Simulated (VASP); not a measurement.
# Al2GaN3 (P1) in VASP: relaxation of cell and atoms with PBE

Aim: the relaxation of cell and atoms of Al2GaN3 with PBE.

Everything below comes from runs of VASP 6.6.1. Logs are shortened: lines on timing, memory, paths and dates and some standing lists are left out, and cuts for length are marked.

**1. The crystal as given**

The typed cell holds 12 atoms: a = 6.349 Å, b = 3.150 Å, c = 7.653 Å, α = 89.35°, β = 89.80°, γ = 119.29°.

The cell was built by a generator and needn't be a form met in nature.

**2. Relaxation of cell and atoms, PBE**

Contents of INCAR:

```
SYSTEM = Al2GaN3
PREC = Normal
ENCUT = 520
EDIFF = 1E-5
ISMEAR = 0
SIGMA = 0.05
LREAL = Auto
LASPH = .TRUE.
NELM = 80
ALGO = Fast
ISIF = 3
LWAVE = .FALSE.
LCHARG = .FALSE.
GGA = PE
IBRION = 2
NSW = 110
EDIFFG = -0.03
ISYM = 0
KPAR = 4
```

Contents of KPOINTS:

```
regular mesh
0
G
  6 6 3
  0 0 0
```

Contents of POSCAR:

```
Al2GaN3
1.0
    6.3491128500      0.0535871800      0.0106524000
   -1.5640742800      2.7339774000      0.0177752300
    0.0130484900      0.0578172500      7.6527256000
Al Ga N
4 2 6
Direct
    0.9428064200      0.9858878000      0.6633902100
    0.5131386100      0.1048489900      0.6564206600
    0.3187094000      0.3198545700      0.3367491300
    0.7903150200      0.2292178900      0.2986163200
    0.1844983200      0.7071441400      0.9969943700
    0.6943353700      0.6898816800      0.9883634100
    0.9812167600      0.9762168000      0.9152953400
    0.5283514800      0.9987666000      0.8906958200
    0.2649759500      0.2094891100      0.5940684100
    0.8180349400      0.2257489100      0.6297662000
    0.1665808800      0.6410251400      0.2682201600
    0.6913047200      0.6706700100      0.2504156500
```

Potentials or basis: VASP PAW PBE potentials, release 64 (Al, Ga_d, N).

The run is started by

```
cat potpaw_PBE.64/Al/POTCAR potpaw_PBE.64/Ga_d/POTCAR potpaw_PBE.64/N/POTCAR > POTCAR
mpirun -np 4 vasp_std > vasp.out
```

OUTCAR:

```text
SYSTEM = Al2GaN3
   PREC = Normal
   ENCUT = 520
   EDIFF = 1E-5
   ISMEAR = 0
   LREAL = Auto
   LASPH = .TRUE.
   NELM = 80
   ISIF = 3
   GGA = PE
   IBRION = 2
   NSW = 110
   EDIFFG = -0.03
   ISYM = 0

 ion  position               nearest neighbor table
   1  0.943  0.986  0.663-  10 1.36   9 1.88   7 1.95  10 2.14   2 2.78   6 2.83   2 2.93   4 3.16
                             3 3.24
   2  0.513  0.105  0.656-  10 1.79   9 1.82   8 1.83   9 2.52   1 2.78   1 2.93   3 2.96   6 3.04
                             4 3.16   3 3.29
   3  0.319  0.320  0.337-  11 1.78  11 1.95   9 1.99  12 2.16   2 2.96   4 2.97   5 3.12   4 3.16
                             4 3.24   1 3.24   2 3.29
   4  0.790  0.229  0.299-  12 1.60  12 1.82  11 2.10  10 2.54   6 2.83   3 2.97   6 2.99   3 3.16
                             1 3.16   2 3.16   3 3.24
   5  0.184  0.707  0.997-   7 1.96   8 2.07  11 2.08   7 2.12   3 3.12
   6  0.694  0.690  0.988-   7 1.68   8 1.90  12 2.01   8 2.05   4 2.83   1 2.83   4 2.99   2 3.04

   7  0.981  0.976  0.915-   6 1.68   1 1.95   5 1.96   5 2.12
   8  0.528  0.999  0.891-   2 1.83   6 1.90   6 2.05   5 2.07
   9  0.265  0.209  0.594-   2 1.82   1 1.88   3 1.99   2 2.52
  10  0.818  0.226  0.630-   1 1.36   2 1.79   1 2.14   4 2.54
  11  0.167  0.641  0.268-   3 1.78   3 1.95   5 2.08   4 2.10
  12  0.691  0.671  0.250-   4 1.60   4 1.82   6 2.01   3 2.16

IMPORTANT INFORMATION: All symmetrisations will be switched off!
NOSYMM: (Re-)initialisation of all symmetry stuff for point group C_1.

----------------------------------------------------------------------------------------

                                     Primitive cell

  volume of cell :     133.4721

  direct lattice vectors                    reciprocal lattice vectors
     6.349112850  0.053587180  0.010652400     0.156747003  0.089679143 -0.000944802
    -1.564074280  2.733977400  0.017775230    -0.003067848  0.364030241 -0.002745061
     0.013048490  0.057817250  7.652725600    -0.000211062 -0.000970376  0.130680088

  length of vectors
     6.349347923  3.149805825  7.652955129     0.180590322  0.364053517  0.130683862

  position of ions in fractional coordinates (direct lattice)
     0.942806420  0.985887800  0.663390210
     0.513138610  0.104848990  0.656420660
     0.318709400  0.319854570  0.336749130
     0.790315020  0.229217890  0.298616320
     0.184498320  0.707144140  0.996994370
     0.694335370  0.689881680  0.988363410
     0.981216760  0.976216800  0.915295340
     0.528351480  0.998766600  0.890695820
     0.264975950  0.209489110  0.594068410
     0.818034940  0.225748910  0.629766200
     0.166580880  0.641025140  0.268220160
     0.691304720  0.670670010  0.250415650

  ion indices of the primitive-cell ions
   primitive index   ion index
                 1           1
                 2           2
                 3           3
                 4           4
                 5           5
                 6           6
                 7           7
                 8           8
                 9           9
                10          10
                11          11
                12          12

----------------------------------------------------------------------------------------

 KPOINTS: regular mesh

Automatic generation of k-mesh.
 Grid dimensions read from file:
 generate k-points for:    6    6    3

 Generating k-lattice:

  Cartesian coordinates                     Fractional coordinates (reciprocal lattice)
     0.026124501  0.014946524 -0.000157467     0.166666667 -0.000000000  0.000000000
    -0.000511308  0.060671707 -0.000457510    -0.000000000  0.166666667 -0.000000000
    -0.000070354 -0.000323459  0.043560029     0.000000000  0.000000000  0.333333333

  Length of vectors
     0.030098387  0.060675586  0.043561287

  Shift w.r.t. Gamma in fractional coordinates (k-lattice)
     0.000000000  0.000000000  0.000000000

 Subroutine IBZKPT returns following result:
 ===========================================

 Found     56 irreducible k-points:

 Following reciprocal coordinates:
            Coordinates               Weight
  0.000000  0.000000  0.000000      1.000000
  0.166667  0.000000  0.000000      2.000000
  0.333333  0.000000  0.000000      2.000000
  0.500000  0.000000  0.000000      1.000000
 -0.000000  0.166667  0.000000      2.000000
  0.166667  0.166667  0.000000      2.000000
[... 16 lines left out ...]
  0.333333 -0.000000  0.333333      2.000000
  0.500000  0.000000  0.333333      2.000000
 [... further k-points ...]
   k-points           NKPTS =     56   k-points in BZ     NKDIM =     56   number of bands    NBANDS=     41
   number of dos      NEDOS =    301   number of ions     NIONS =     12
   total plane-waves  NPLWV =  31104
   dimension x,y,z NGX =    36 NGY =   18 NGZ =   48
   dimension x,y,z NGXF=    72 NGYF=   36 NGZF=   96
   ions per type =               4   2   6
   NGX,Y,Z   is equivalent  to a cutoff of   9.43,  9.50, 10.43 a.u.
   NGXF,Y,Z  is equivalent  to a cutoff of  18.85, 19.00, 20.85 a.u.
 SYSTEM =  Al2GaN3
   PREC   = normal    normal or accurate (medium, high low for compatibility)
   ISTART =      0    job   : 0-new  1-cont  2-samecut
   ICHARG =      2    charge: 1-file 2-atom 10-const
   ISPIN  =      1    spin polarized calculation?
   LNONCOLLINEAR =      F non collinear calculations
   LSORBIT =      F    spin-orbit coupling
   LASPH  =      T    aspherical Exc in radial PAW
   ENCUT  =  520.0 eV  38.22 Ry    6.18 a.u.  11.81  5.86 14.23*2*pi/ulx,y,z
   NELM   =     80;   NELMIN=  2; NELMDL= -5     # of ELM steps
   EDIFF  = 0.1E-04   stopping-criterion for ELM
   LREAL  =      T    real-space projection
   EDIFFG = -.3E-01   stopping-criterion for IOM
   NSW    =    110    number of steps for IOM
   IBRION =      2    ionic relax: 0-MD 1-quasi-New 2-CG
   NFREE  =      1    steps in history (QN), initial steepest desc. (CG)
   ISIF   =      3    stress and relaxation
   ISYM   =      0    0-nonsym 1-usesym 2-fastsym
   POTIM  = 0.5000    time-step for ionic-motion
   TEBEG  =    0.0;   TEEND  =   0.0 temperature during run
   PSTRESS=    0.0 pullay stress
   NELECT =      68.0000    total number of electrons
   NUPDOWN=      -1.0000    fix difference up-down
   EMIN   =  10.00;   EMAX   =-10.00  energy-range for DOS
   EFERMI =   0.00;   METHOD = LEGACY
   ISMEAR =     0;   SIGMA  =   0.05  broadening in eV -4-tet -1-fermi 0-gaus
   EFERMI_NEDOS =   21; number of points for ismear=-14 and -15
   IALGO  =     68    algorithm
   IMIX   =      4    mixing-type and parameters
     AMIX     =   0.40;   BMIX     =  1.00
     AMIX_MAG =   1.60;   BMIX_MAG =  1.00
  volume/ion in A,a.u.               =      11.12        75.06
  Fermi-wavevector in a.u.,A,eV,Ry     =   1.307518  2.470851 23.260562  1.709603
  Thomas-Fermi vector in A             =   2.438247
   LORBIT       =      0    0 simple, 1 ext, 2 COOP (PROOUT), +10 PAW based schemes
   GGA     = PE    functional components
   LHFCALC =     F    Hartree Fock is set to
   AEXX    =    0.0000 exact exchange contribution
   IVDW    =     0    specifies the selected vdW correction
   LEPSILON=     F    determine dielectric tensor
   LRPA    =     F    only Hartree local field effects (RPA)
 conjugate gradient relaxation of ions
 non-spin polarized calculation
 RMM-DIIS sequential band-by-band and
 Gauss-broadening in eV      SIGMA  =   0.05
  energy-cutoff  :      520.00
  volume of cell :      133.47
 maximum number of plane-waves:      3616
   NGX = 23   NGY = 11   NGZ = 29

--------------------------------------- Ionic step        1  -------------------------------------------

 number of electron      68.0000008 magnetization

 Free energy of the ion-electron system (eV)
  ---------------------------------------------------
  ext. energy  EPLUGINS =         0.00000000
  ---------------------------------------------------
  free energy    TOTEN  =       -72.98510790 eV

  energy without entropy =      -72.98510790  energy(sigma->0) =      -72.98510790

------------------------ aborting loop because EDIFF is reached ----------------------------------------

  FORCE on cell =-STRESS in cart. coord.  units (eV):
  Direction    XX          YY          ZZ          XY          YZ          ZX
  --------------------------------------------------------------------------------------
  -------------------------------------------------------------------------------------
  Total       34.1808162     16.3428283      6.4313421    -16.7690981     -2.9937387      3.3880625
  in kB      410.3009569    196.1766524     77.2007839   -201.2935248    -35.9363520     40.6697504
  external PRESSURE =     227.8927977 kB  Pullay stress =       0.0000000 kB
[... 119 lines left out ...]
  FREE ENERGIE OF THE ION-ELECTRON SYSTEM (eV)
  ---------------------------------------------------
  free  energy   TOTEN  =       -72.3754439882 eV

  energy  without entropy=      -72.3752260937  energy(sigma->0) =      -72.37533504

[... ionic steps 4 to 32 ...]

--------------------------------------- Ionic step       33  -------------------------------------------

 number of electron      67.9999981 magnetization

------------------------ aborting loop because EDIFF is reached ----------------------------------------

  FORCE on cell =-STRESS in cart. coord.  units (eV):
  Direction    XX          YY          ZZ          XY          YZ          ZX
  --------------------------------------------------------------------------------------
  -------------------------------------------------------------------------------------
  Total        0.0455874     -0.0226496      0.0743008      0.0583578     -0.0254075     -0.0601537
  in kB        0.5524057     -0.2744561      0.9003405      0.7071509     -0.3078751     -0.7289129
  external PRESSURE =       0.3927633 kB  Pullay stress =       0.0000000 kB
[... 77 lines left out ...]
  energy  without entropy=      -83.6146194835  energy(sigma->0) =      -83.61461948

--------------------------------------- Ionic step       35  -------------------------------------------

 number of electron      67.9999972 magnetization

 Free energy of the ion-electron system (eV)
  ---------------------------------------------------
  ext. energy  EPLUGINS =         0.00000000
  ---------------------------------------------------
  free energy    TOTEN  =       -83.61477241 eV

  energy without entropy =      -83.61477241  energy(sigma->0) =      -83.61477241

 E-fermi :   5.9684     XC(G=0): -11.0830

 val. band max:        5.7299575687   @ k =   0.0000   0.0000   0.0000
 cond. band min:       8.5542994221   @ k =   0.0000   0.0000   0.0000
 fundamental gap:      2.8243418535
 Fermi energy:         5.9684078320

 k-point     1 :       0.0000    0.0000    0.0000
  band No.  band energies     occupation
      1      -9.6896      2.00000
      2      -8.8732      2.00000
      3      -8.7617      2.00000
      4      -8.2228      2.00000
      5      -8.0294      2.00000
      6      -7.3930      2.00000
[... 1045 lines left out ...]
     40      12.1652      0.00000
     41      13.7479      0.00000

 [... further k-points ...]
[... 5 lines left out ...]
  --------------------------------------------------------------------------------------
  -------------------------------------------------------------------------------------
  Total       -0.0187416     -0.0266258     -0.0332464     -0.0262719      0.0031388      0.0077687
  in kB       -0.2270045     -0.3225012     -0.4026929     -0.3182149      0.0380185      0.0940971
  external PRESSURE =      -0.3173995 kB  Pullay stress =       0.0000000 kB
[... 27 lines left out ...]
  FREE ENERGIE OF THE ION-ELECTRON SYSTEM (eV)
  ---------------------------------------------------
  free  energy   TOTEN  =       -83.6147724062 eV

  energy  without entropy=      -83.6147724062  energy(sigma->0) =      -83.61477241

 reached required accuracy - stopping structural energy minimisation
```

Wall time 16 min (4 MPI ranks of Intel Xeon Platinum 8259CL at 2.50GHz (Skylake/Cascade Lake), shared host); peak memory 0.31 GiB.

What came out:

```
Free energy                            : -83.6148 eV
Relaxed volume                         : 11.02 Å³/atom
Relaxed cell                           : a = 6.293 Å, b = 3.147 Å, c = 7.711 Å, α = 90.01°, β = 90.00°, γ = 119.99°
Space group after relaxing (to 0.05 Å) : P3m1 (No. 156)
Energy gained by relaxing              : 885.8 meV/atom
Ionic steps                            : 35
Pressure after relaxing                : 0.0 GPa
Largest force after relaxing           : 0.022 eV/Å
Band gap on the k mesh                 : 2.82 eV, direct
```

Forces in eV/Å, atoms in the order of the input:
```
Al   0.016  0.005  0.003
Al  -0.007  0.008  0.000
Al   0.008  0.005  0.003
Al   0.009  0.009  0.015
Ga   0.007  0.002 -0.020
Ga  -0.001 -0.017  0.015
N   -0.003 -0.007 -0.004
N   -0.009  0.003  0.010
N    0.000 -0.016 -0.003
N   -0.016  0.002 -0.010
N   -0.008  0.008  0.009
N    0.004 -0.002 -0.017
```

Step by step:
```tsv
step	energy change (eV)	largest force (eV/Å)	pressure (GPa)	volume (Å³)
1	0.0000	29.6800	22.79	133.47
2	2.6286	13.0152	-9.86	165.30
3	0.6097	16.9240	-7.91	160.90
4	-1.0324	18.6702	-6.11	157.25
5	-5.0215	12.9218	0.20	145.18
6	-6.1312	8.9133	2.52	139.28
7	-6.0993	6.3892	5.52	136.37
8	-6.2049	8.1022	3.36	138.18
9	-7.8376	6.7941	-8.84	145.19
10	-8.3694	4.3208	-7.04	142.23
11	-9.8901	2.0083	-3.62	135.89
12	-9.9281	2.2116	-2.39	134.77
13	-10.4128	0.9733	2.55	130.53
14	-10.4135	0.9919	2.24	130.67
15	-10.5398	0.4757	-0.41	132.47
16	-10.5420	0.4632	-0.82	132.74
17	-10.5785	0.2641	-0.16	132.27
18	-10.5844	0.3818	0.28	132.01
19	-10.6060	0.1910	0.17	132.08
20	-10.6098	0.2103	0.13	132.12
21	-10.6209	0.1421	-0.14	132.32
22	-10.6221	0.1390	-0.21	132.40
23	-10.6222	0.1556	-0.23	132.42
24	-10.6262	0.1003	0.08	132.19
25	-10.6265	0.1168	0.12	132.14
26	-10.6282	0.0557	0.04	132.25
27	-10.6283	0.0684	-0.01	132.27
28	-10.6283	0.0923	-0.04	132.31
29	-10.6283	0.0788	-0.06	132.28
30	-10.6291	0.0456	-0.02	132.26
31	-10.6292	0.0490	-0.02	132.26
32	-10.6295	0.0376	0.04	132.21
33	-10.6295	0.0312	0.04	132.22
34	-10.6295	0.0335	0.05	132.22
35	-10.6297	0.0223	-0.03	132.28
```

Final structure:
```xyz
12
Lattice="6.2935 -0.0003 -0.0003 -1.5733 2.7259 -0.0003 0.0005 -0.0007 7.7106" Properties=species:S:1:pos:R:3 pbc="T T T"
Al    4.6977    2.6695    5.1104
Al    1.5517    2.6698    5.1099
Al    1.5484    0.8523    2.5823
Al    4.6949    0.8524    2.5812
Ga   -0.0244    1.7634    7.7070
Ga    3.1226    1.7634    7.7052
N     4.6969    2.6720    7.0071
N     1.5502    2.6715    7.0061
N     1.5512    0.8535    4.4911
N     4.6990    0.8525    4.4910
N    -0.0241    1.7608    1.9740
N     3.1218    1.7614    1.9748
```

Caveat: an odd mesh through Γ misses points on the zone boundary, where band edges often lie. Expect the measured gap to be larger: semilocal functionals such as PBE lack the derivative discontinuity.
